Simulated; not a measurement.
**GdMg3 (Fm-3m): the equilibrium volume**

At what volume is GdMg3 (Fm-3m) free of pressure? The cell was built by placing the elements on the sites of a structure type; the runs don't test whether it is the stable form.

Method: DFT PBE, scalar-relativistic, plane waves, PAW.

## 1. Starting point

The structure is cubic, space group Fm-3m (No. 225). The conventional cell has a = 7.334 Å, b = 7.334 Å, c = 7.334 Å, α = 90.00°, β = 90.00°, γ = 90.00°. Gd (site symmetry m-3m) has 8 Mg at 3.18 Å in its first shell of neighbours. Mg (site symmetry m-3m) has 8 Mg at 3.18 Å in its first shell of neighbours. Around Mg (site symmetry -43m) lie 4 Gd at 3.18 Å and 4 Mg at 3.18 Å.

As a file:

```cif
data_structure
_symmetry_space_group_name_H-M 'P 1'
_symmetry_Int_Tables_number 1
_cell_length_a 5.1861
_cell_length_b 5.1861
_cell_length_c 5.1861
_cell_angle_alpha 60.000
_cell_angle_beta 60.000
_cell_angle_gamma 60.000
_cell_volume 98.63
loop_
_atom_site_label
_atom_site_type_symbol
_atom_site_fract_x
_atom_site_fract_y
_atom_site_fract_z
_atom_site_occupancy
Gd1 Gd 0.00000 0.00000 0.00000 1
Mg1 Mg 0.50000 0.50000 0.50000 1
Mg2 Mg 0.25000 0.25000 0.25000 1
Mg3 Mg 0.75000 0.75000 0.75000 1
```

Starting moments: Gd 7.00 μB.

## 2. At the starting volume (PBE, 4×4×4 mesh)

The input, input.yaml:

```yaml
crystal:
  lattice:
    - [0.0, 3.66714204, 3.66714204]
    - [3.66714204, 0.0, 3.66714204]
    - [3.66714204, 3.66714204, 0.0]
  atoms:
    - { symbol: Gd, position: [0.0, 0.0, 0.0], spin: 7.0 }
    - { symbol: Mg, position: [0.5, 0.5, 0.5] }
    - { symbol: Mg, position: [0.25, 0.25, 0.25] }
    - { symbol: Mg, position: [0.75, 0.75, 0.75] }
basis:
  ecutwfc: 420
kpoints:
  mp_grid: { grid: [4, 4, 4] }
hamiltonian:
  xc: pbe
scf:
  occupations: { method: gaussian, width: 0.1 }
  lower_state_search: "off"
output:
  forces: true
  stress: true
  eigenvalues: true
  populations: true
  hubbard: { sites: [{ species: Gd, l: f }] }
magnetization:
  spin_polarized: true
```

Command:

```
> dft run input.yaml --threads 8 --pin off --max-ram 14336MiB --backend cpu --events-out ev --progress --plain --runs-dir out
```

After this run come: Relaxing cell and atoms.

What does the calculation give? Wanted: volume; pressure; conventional cell; gap on the mesh; spin moments in spheres.

The runs gave:

| quantity | value |
| --- | --- |
| volume | 24.883 Å³/atom |
| pressure | 0.02 GPa |
| conventional cell | a = 7.357 Å, b = 7.357 Å, c = 7.357 Å, α = 90.00°, β = 90.00°, γ = 90.00° |
| gap on the mesh | none (metal) |
| spin moments in spheres | Gd 7.04 μB |

**Reading.** From the first run shown, the volume went from 24.66 to 24.88 Å³/atom (+0.9 %) in 2 runs, where the pressure is zero within 0.02 GPa. No U acts on the 4f shell, so its levels can lie too near the Fermi level. Spin–orbit coupling is left out, though the cell holds Gd; it splits the 4f levels.

Wall time of the runs with 4 atoms in the input: PBE single point, 1.1 s; PBE cell relaxation, 6 s. They ran on 8 threads of Arm Neoverse V2. The times give a sense of scale, and aren't a controlled comparison. The hosts were shared, so the times are rough. The program was a development build.
